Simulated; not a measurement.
The calculation used DFT PBE, scalar-relativistic, plane waves, PAW. All cells share a 420 eV cutoff and Γ-centred k meshes spaced about 0.3 Å⁻¹ or finer (0.25 for metals, 2π included). Collinear spin where magnetic atoms keep a moment.

Relaxed structures of Al2O5, with energies over the first row. Coordination counts O atoms around Al (those within 1.25 times the shortest such distance or 1.15 times the sum of covalent radii, 1.27 where that leaves under three; a plus sign parts nearer from farther groups).

```
#  form                sites  V (Å³/atom)  coordination  ΔE (meV/atom)     moments
1  Pmmn  Al 4e; O 4e, 2a, 4e         11.4        Al 1+4              0  no moments
2  C2/m  Al 4i; O 2a, 4i, 4i          9.6        Al 1+5             18  no moments
```

A further structure, relaxed alike (ferromagnetic moments up to 0.6 μB):

```yaml
crystal:
  lattice:
    - [2.90818, 0.00000, 0.00000]
    - [-1.45409, 2.51856, 0.00000]
    - [0.00000, 0.00000, 12.21426]
  atoms:
    - { symbol: Al, position: [0.33333, 0.66667, 0.11263] }
    - { symbol: Al, position: [0.66667, 0.33333, 0.88737] }
    - { symbol: O, position: [0.00000, 0.00000, 0.45017] }
    - { symbol: O, position: [0.00000, 0.00000, 0.54983] }
    - { symbol: O, position: [0.66667, 0.33333, 0.16772] }
    - { symbol: O, position: [0.33333, 0.66667, 0.83228] }
    - { symbol: O, position: [0.00000, 0.00000, 0.00000] }
```

Question: Place it among the others.

Answer: It is the lowest, 275 meV/atom below row 1, with space group P-3m1 (No. 164) and 12.8 Å³/atom. Counting O atoms around Al, this cell has Al 3+3 and row 1 has Al 1+4. This cell and row 1 both hold O–O pairs. Al has 3 O at 1.81 Å and 3 O at 2.17 Å; around O on a site of symmetry 3m lies 1 O at 1.22 Å; O on a second site of symmetry 3m has 3 Al at 1.81 Å; O on a site of symmetry -3m has 6 Al at 2.17 Å.

No dispersion correction is applied, so the spacing and binding between layers, chains or molecules are poorly described (P-3m1), and this can change margins and order among such cells. Another magnetic order may lie lower. The further cell has imaginary phonons (to 114i cm⁻¹), so it is a saddle point at this level. A kick in its own cell came back all the same. Other cells relaxed within their symmetry can be saddle points. Some structure types and database cells were kept out of the candidates from the start, so a known form may be missing.

Wall-clock times, where recorded: PBE cell relaxation (3 runs, 7 to 14 atoms), 25 s to 1.7 min each on one thread; PBE phonon run, 10 min on 3 threads. They ran on Intel Xeon 6975P-C (Granite Rapids). Launch command of the longest: `dft run input.yaml --threads 3 --pin off --max-ram 7680MiB --backend cpu --events-out ev --progress --plain --runs-dir out`. This isn't a like-for-like benchmark. The hosts were shared, so the times are rough. The program was a development build.
